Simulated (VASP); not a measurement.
# Ni₁₂H: harmonic vibrations of an adsorbate, by atoms left free

Ni₁₂H, slab, 13 atoms in the cell. PBE, harmonic vibrations; PAW potentials Ni, H (PBE set).

| Atoms left free | Zero-point energy (eV) | Vibrational entropy at 298 K (meV/K) | Displaced cells | Ionic steps, all stages | Electronic steps, all stages |
|---|---|---|---|---|---|
| the adsorbate | 0.183 | 0.015 | 6 | 62 | 1464 |
| the adsorbate and the three nearest surface atoms | 0.279 | 1.027 | 24 | 80 | 1945 |
| the adsorbate and four metal atoms around it | 0.317 | 1.321 | 30 | 86 | 2084 |

Limits: the slab is thin and the surface cell small, so the value carries both errors; the zero-point energy and the entropy count all atoms left free, so they grow with their number.

## Input of the first row

INCAR.step1:
```
SYSTEM = Ni12H
ALGO     = Normal         ! electronic algorithm
EDIFF    = 1E-7           ! SCF threshold, eV
EDIFFG   = -0.01          ! ionic threshold
ENCUT    = 300            ! plane-wave cutoff, eV
IBRION   = 2              ! ionic algorithm
ISIF     = 2              ! what is computed and relaxed
ISMEAR   = 1              ! smearing method
ISPIN    = 2              ! spin polarisation
KPAR     = 2            
LASPH    = .True.         ! aspherical terms in the spheres
LCHARG   = .False.        ! write CHGCAR
LMAXMIX  = 4              ! l up to which the mixer works
LREAL    = .False.        ! projectors in reciprocal space
LWAVE    = .False.        ! write WAVECAR
MAGMOM   = 1 1 1 1 1 1 1 1 1 1 1 1 0 ! initial moments
NELM     = 100            ! most SCF steps
NSW      = 100            ! ionic steps
POTIM    = 0.5            ! step
PREC     = Accurate       ! precision mode
SIGMA    = 0.1            ! smearing width, eV
```

INCAR.step2, as INCAR.step1 but for:
```
- EDIFFG = -0.01
- IBRION = 2
- ISIF = 2
- NSW = 100
- POTIM = 0.5
+ IBRION = 5
+ NFREE = 2
+ NSW = 1
+ POTIM = 0.015
```

KPOINTS:
```
k-points
0
Gamma
  4 4 1
```

POSCAR.step1:
```
Ni12H
1.0
    5.5348618800      0.0000000000      0.0000000000
    2.7674309400      3.9137383683      0.0000000000
    0.0000000000      0.0000000000     19.0837383683
Ni H
12 1
Selective dynamics
Direct
    0.0000000000      0.0000000000      0.3144038073  F F F
    0.5000000000      0.0000000000      0.3144038073  F F F
    0.0000000000      0.5000000000      0.3144038073  F F F
    0.5000000000      0.5000000000      0.3144038073  F F F
   -0.2500000000      0.5000000000      0.4169449942  T T T
    0.2500000000      0.5000000000      0.4169449942  T T T
   -0.2500000000      1.0000000000      0.4169449942  T T T
    0.2500000000      1.0000000000      0.4169449942  T T T
    0.0000000000      0.0000000000      0.5194861812  T T T
    0.5000000000      0.0000000000      0.5194861812  T T T
    0.0000000000      0.5000000000      0.5194861812  T T T
    0.5000000000      0.5000000000      0.5194861812  T T T
    0.1875000000      0.1250000000      0.5456864985  T T T
```

POSCAR.step2:
```
Ni12H
1.0
    5.5348618800      0.0000000000      0.0000000000
    2.7674309400      3.9137383683      0.0000000000
    0.0000000000      0.0000000000     19.0837383683
Ni H
12 1
Selective dynamics
Direct
    0.0000000000      0.0000000000      0.3144038073  F F F
    0.5000000000      0.0000000000      0.3144038073  F F F
    0.0000000000      0.5000000000      0.3144038073  F F F
    0.5000000000      0.5000000000      0.3144038073  F F F
    0.7591911796      0.4880461605      0.4164199597  F F F
    0.2527626599      0.4880461605      0.4164199597  F F F
    0.7542977256      0.9914045488      0.4213595764  F F F
    0.2579199948      0.9841600105      0.4147977353  F F F
    0.0182093257      0.0107485581      0.5214722017  F F F
    0.4710421162      0.0107485581      0.5214722017  F F F
    0.9795854421      0.5408291158      0.5207943524  F F F
    0.5070741408      0.4858517184      0.5174976368  F F F
    0.1600133103      0.1799733794      0.5711662088  T T T
```

Commands (each step's output is kept before the next begins):
```
cat potpaw_PBE.64/Ni/POTCAR potpaw_PBE.64/H/POTCAR > POTCAR
cp INCAR.step1 INCAR
cp POSCAR.step1 POSCAR
mpirun -np 8 vasp_std > vasp.out
# POSCAR: the relaxed cell, only the named atoms free
cp INCAR.step2 INCAR
cp POSCAR.step2 POSCAR
mpirun -np 8 vasp_std > vasp.out
```

VASP 6.6.1 took 2921 s on 8 cores (AMD EPYC 9R14 (Zen 4)), a shared host.
